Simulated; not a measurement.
The cell is an ordered 8-atom cell of Y3AlN4 on the wurtzite lattice (P3m1); cell and atoms were relaxed with r2SCAN. Space group P3m1 (No. 156), trigonal; a = 3.700 Å, c = 10.944 Å in the conventional setting, 16.21 Å³ an atom. Around Al lie 4 N at 1.84–2.17 Å; around Y lie 4 N at 2.23–2.30 Å; around Y lie 5 N at 2.20–2.74 Å; around Y lie 4 N at 2.23–2.31 Å; around N lie 1 Al at 1.84 Å and 3 Y at 2.20 Å; around N lie 4 Y at 2.23–2.30 Å; around N lie 4 Y at 2.23–2.31 Å; around N lie 3 Al at 2.17 Å and 2 Y at 2.31–2.74 Å.

```
CELL_PARAMETERS angstrom
3.69961 0.00000 0.00000
-1.84980 3.20395 0.00000
0.00000 0.00000 10.94360
ATOMIC_POSITIONS crystal
Al 0.33333 0.66667 0.00528
Y 0.33333 0.66667 0.48960
Y 0.66667 0.33333 0.22073
Y 0.66667 0.33333 0.75917
N 0.33333 0.66667 0.17301
N 0.33333 0.66667 0.69977
N 0.66667 0.33333 0.43210
N 0.66667 0.33333 0.97033
```

4 runs of the program on this cell differ in the functional (and in the settings that go with it). Levels are in eV from each run's valence top; v1 is the last filled band, c1 the first empty one.

Run A, mean stress -1.0 GPa (compression positive):
```tsv
point	v5	v3	v1	c1	c2	c3
Γ	-1.30	-0.98	-0.58	3.32	5.66	6.48
M	-0.73	-0.24	-0.08	5.07	5.19	6.03
K	-0.84	-0.49	-0.33	4.85	5.19	5.65
A	-1.31	-0.98	-0.95	3.65	5.21	7.11
```

Run B, mean stress -1.1 GPa (compression positive):
```tsv
point	v5	v3	v1	c1	c2	c3
Γ	-1.29	-0.99	-0.59	2.63	4.93	5.75
M	-0.73	-0.24	-0.08	4.33	4.46	5.28
K	-0.82	-0.50	-0.34	4.12	4.46	4.91
A	-1.30	-0.99	-0.94	2.94	4.50	6.38
```

Run C, mean stress 0.0 GPa (compression positive):
```tsv
point	v5	v3	v1	c1	c2	c3
Γ	-1.23	-1.06	-0.58	2.01	4.28	5.05
M	-0.72	-0.25	-0.07	3.60	3.78	4.53
K	-0.75	-0.48	-0.31	3.37	3.70	4.17
A	-1.25	-1.05	-0.91	2.31	3.88	5.56
```

Run D, mean stress +1.3 GPa (compression positive):
```tsv
point	v5	v3	v1	c1	c2	c3
Γ	-1.20	-1.01	-0.56	1.63	3.81	4.59
M	-0.71	-0.24	-0.08	3.19	3.34	4.10
K	-0.76	-0.47	-0.30	2.99	3.30	3.77
A	-1.22	-1.00	-0.92	1.93	3.44	5.07
```

Problem. Match the runs to PBE, r2SCAN, HSE06, PBE0.

Solution. A is PBE0, B is HSE06, C is r2SCAN, D is PBE. In order of the gap: PBE 1.63, r2SCAN 2.01, HSE06 2.63, PBE0 3.32 eV. The stress vanishes for r2SCAN, which relaxed the cell.

The cell comes from a prototype generator: it can be a known phase or a hypothetical one. Spin polarisation is off.

The program warns that its thresholds are loose for a hybrid's stress.

The meshes of the hybrids are coarse, so their gaps aren't converged to the digits shown.

Wall times with 8 atoms in the input: PBE band structure, 10 s; r2SCAN single point, 12 s; r2SCAN relaxation, 47 s; PBE relaxation, 56 s; HSE06 single point, 1.8 min; PBE0 single point, 1.9 min. They ran on 4 threads of Arm Neoverse V1. Launch command: `dft run input.yaml --threads 4 --pin off --max-ram 6451MiB --backend cpu --events-out ev --progress --plain --runs-dir out`. The times give a sense of scale, and aren't a controlled comparison. The hosts were shared with other jobs. The program was a development build.
